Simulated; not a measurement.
The calculation used DFT PBE, scalar-relativistic, plane waves, PAW. All cells share a 420 eV cutoff and Γ-centred k meshes spaced about 0.3 Å⁻¹ or finer (0.25 for metals, 2π included). No spin polarisation in the final relaxations.

All energies are static (0 K, no zero-point motion). All come from trial cells, and lower structures may exist.

Question: Order these relaxed structures of Si2P3 by energy, lowest first, with the energy over the lowest of them.
A.

Space group R-3m:H (No. 166). a = 3.507 Å, b = 3.507 Å, c = 21.862 Å, α = 90.00°, β = 90.00°, γ = 120.00°
```json
{"atom": "Si", "site": "6c", "symmetry": "3m", "x": "0.6667", "y": "0.3333", "z": "0.7360"}
{"atom": "P", "site": "6c", "symmetry": "3m", "x": "0.0000", "y": "0.0000", "z": "0.7919"}
{"atom": "P", "site": "3a", "symmetry": "-3m", "x": "0.0000", "y": "0.0000", "z": "0.0000"}
```

B.

Space group Imm2 (No. 44). a = 3.454 Å, b = 10.904 Å, c = 5.361 Å, α = 90.00°, β = 90.00°, γ = 90.00°
```json
{"atom": "Si", "site": "4d", "symmetry": "m..", "x": "0.0000", "y": "0.3337", "z": "0.0073"}
{"atom": "P", "site": "4d", "symmetry": "m..", "x": "0.0000", "y": "0.1565", "z": "0.2375"}
{"atom": "P", "site": "2b", "symmetry": "mm2", "x": "0.5000", "y": "0.0000", "z": "0.7602"}
```

C.

Space group P-3m1 (No. 164). a = 3.517 Å, b = 3.517 Å, c = 22.422 Å, α = 90.00°, β = 90.00°, γ = 120.00°
| atom | site | symmetry | x | y | z |
| --- | --- | --- | --- | --- | --- |
| Si | 2d | 3m. | 0.6667 | 0.3333 | 0.8738 |
| Si | 2d | 3m. | 0.3333 | 0.6667 | 0.0215 |
| P | 2d | 3m. | 0.6667 | 0.3333 | 0.6425 |
| P | 2d | 3m. | 0.3333 | 0.6667 | 0.5891 |
| P | 2c | 3m. | 0.0000 | 0.0000 | 0.8283 |

D.

Space group P-3m1 (No. 164). a = 3.497 Å, b = 3.497 Å, c = 22.841 Å, α = 90.00°, β = 90.00°, γ = 120.00°
```
atom  site  symmetry       x       y       z
  Si    2d       3m. 0.6667  0.3333  0.3652
  Si    2d       3m. 0.6667  0.3333  0.2624
   P    2d       3m. 0.3333  0.6667  0.0263
   P    2d       3m. 0.3333  0.6667  0.4101
   P    2c       3m. 0.0000  0.0000  0.2175
```

Answer: D (0 meV/atom), B (106 meV/atom), C (137 meV/atom), A (168 meV/atom). Forms: D P-3m1; B Imm2; C P-3m1; A tetradymite type, R-3m. Counting P atoms around Si (those within 1.25 times the shortest such distance or 1.15 times the sum of covalent radii; a plus sign parts nearer from farther groups; the shortest distance is added where it exceeds 1.18 times the sum of covalent radii; a slash parts the counts of unlike sites): D has Si 3; B has Si 4; C has Si 3/3+3 from 3.9 Å; A has Si 6. D holds Si–Si pairs (shortest 2.35 Å) and P–P nets (shortest 2.35 Å); C holds Si–Si nets (shortest 2.25 Å) and P–P nets (shortest 2.36 Å) (bonds between like non-metal atoms; other contacts aren't counted).

No dispersion correction is applied, so the spacing and binding between layers, chains or molecules are poorly described (P-3m1 at 24.2 Å³/atom, P-3m1 at 24.0 Å³/atom), and this can change margins and order among such cells. In Imm2, R-3m an odd number of electrons in the primitive cell allows no gap without spin; a larger cell or a magnetic state could open one. A magnetic state wasn't ruled out in cells without spin, among them Imm2, R-3m. Cells relaxed within their symmetry can be saddle points. Some structure types and database cells were kept out of the candidates from the start, so a known form may be missing.

Timing: 8 of the runs behind this (PBE cell relaxation; inputs of 5 to 10 atoms) took 24 s to 5.5 min of wall time each (median 63 s), on one thread of Intel Xeon at 2.5 GHz (Skylake/Cascade Lake). Launch command: `dft run input.yaml --threads 1 --pin off --max-ram 2560MiB --backend cpu --events-out ev --progress --plain --runs-dir out`. The hosts were shared, and the program was a development build.
